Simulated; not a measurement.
NaFeO2-type RbHoS₂

The computed numbers are results of PBE+U (U_eff = 6 eV on Ho 4f), scalar-relativistic (collinear spin) in a plane-wave PAW code at 420 eV, Γ-centred 8×8×8 mesh, 0.05 eV Gaussian smearing. The datasets are the program's generated set soft_2.

```
Rb Ho S
1.0
     2.03290    1.17369    7.66577
    -2.03290    1.17369    7.66577
     0.00000   -2.34739    7.66577
Rb Ho S
1 1 2
Cartesian
  0.0000 0.0000 11.4987
  0.0000 0.0000 0.0000
  0.0000 0.0000 6.2011
  0.0000 0.0000 16.7962
```

The start was a prototype's sites filled with these elements; the Crystallography Open Database holds the compound in this structure.

Magnetic state: ferromagnetic, site spin moments Ho 3.99 μB.

The cell is relaxed to zero pressure at this level.

Path: Γ–T–H2 | H0–L–Γ–S0 | S2–F–Γ, with Γ = (0.000, 0.000, 0.000), T = (0.500, 0.500, 0.500), H2 = (0.818, 0.182, 0.500), H0 = (0.500, -0.182, 0.182), L = (0.500, 0.000, 0.000), S0 = (0.341, -0.341, 0.000), S2 = (0.659, 0.000, 0.341), F = (0.500, 0.000, 0.500) in reciprocal vectors of the calculation's cell.

Q: Is it a metal or an insulator, and if it has a gap, where are the band edges on this path?

A: An insulator with a gap of 2.22 eV on the path, the valence band topping at Γ and the conduction band bottoming at F; the smallest direct gap is 2.38 eV.

Levels between -4 and 4 eV from the Fermi level at the path's named points:
```tsv
point	spin	below E_F (eV)	above E_F (eV)
Γ	up	-2.82 -2.82 -1.36 -1.11 -1.11	2.14 2.34 2.34 2.49
Γ	down	-2.75 -2.75 -1.53 -1.22 -1.22	1.28 1.30 1.30 1.35 2.18 2.68 2.68 2.75
T	up	-3.65 -2.79 -2.79 -2.13 -1.20 -1.20	2.39 2.39 2.53 3.06
T	down	-3.60 -2.71 -2.71 -2.26 -1.31 -1.31	1.20 1.29 1.29 1.35 2.75 2.75 2.81 3.11
H2 and H0	up	-3.58 -3.36 -3.14 -2.35 -2.34 -2.25	2.47 3.23 3.48
H2 and H0	down	-3.50 -3.30 -3.08 -2.31 -2.31 -2.23	1.14 1.17 1.17 1.39 2.74 3.54 3.83
L	up	-3.24 -2.55 -2.42 -2.19 -1.92	1.53 3.29 3.84
L	down	-3.19 -2.49 -2.37 -2.21 -1.90	1.13 1.18 1.23 1.39 1.79 3.33
S0 and S2	up	-3.58 -3.35 -3.15 -2.37 -2.35 -2.23	2.49 3.33 3.39
S0 and S2	down	-3.50 -3.29 -3.09 -2.33 -2.32 -2.21	1.14 1.17 1.17 1.39 2.77 3.66 3.72
F	up	-2.99 -2.68 -2.63 -1.81 -1.79	1.11 3.60
F	down	-2.93 -2.64 -2.57 -1.85 -1.77	1.14 1.18 1.24 1.30 1.39 3.84
```

Formal charges Rb⁺, Ho³⁺, S²⁻ leave Ho³⁺ with an open 4f¹⁰ shell. A part-filled shell gives a gap only if something splits it: here the Hubbard U pushes the occupied f orbitals down and the empty ones up, perhaps past the metal's d band, and the gap is 2.22 eV.

Within 0.6 eV of the edges the projected states are 93 % S 3p at the top of the valence band and 90 % Ho 4f at the bottom of the conduction band. Crossing the gap moves an electron from the anion to the metal: a charge-transfer gap.

Open d and f shells can converge to several self-consistent states; this is the one that the run reached. Spin–orbit coupling, which matters for such heavy elements, is left out. The order of the orbitals lowers the symmetry: the run keeps 6 of the 12 point operations that the cell and its moments have. Site moments are of spin, integrated over atomic spheres.

A lower state of the open shells can't be excluded, and forces and pressures are less sure for it.

Cost: the run behind this (4 atoms in its input, 3 SCF iterations) needed 99 s of wall time on 2 threads of Arm Neoverse V2, with a peak memory of 1.8 GiB. Launch command: `dft run input.yaml --threads 2 --pin off --max-ram 2662MiB --backend cpu --events-out ev --progress --plain --runs-dir out`. The host was shared, so the time is rough. The program was a development build.
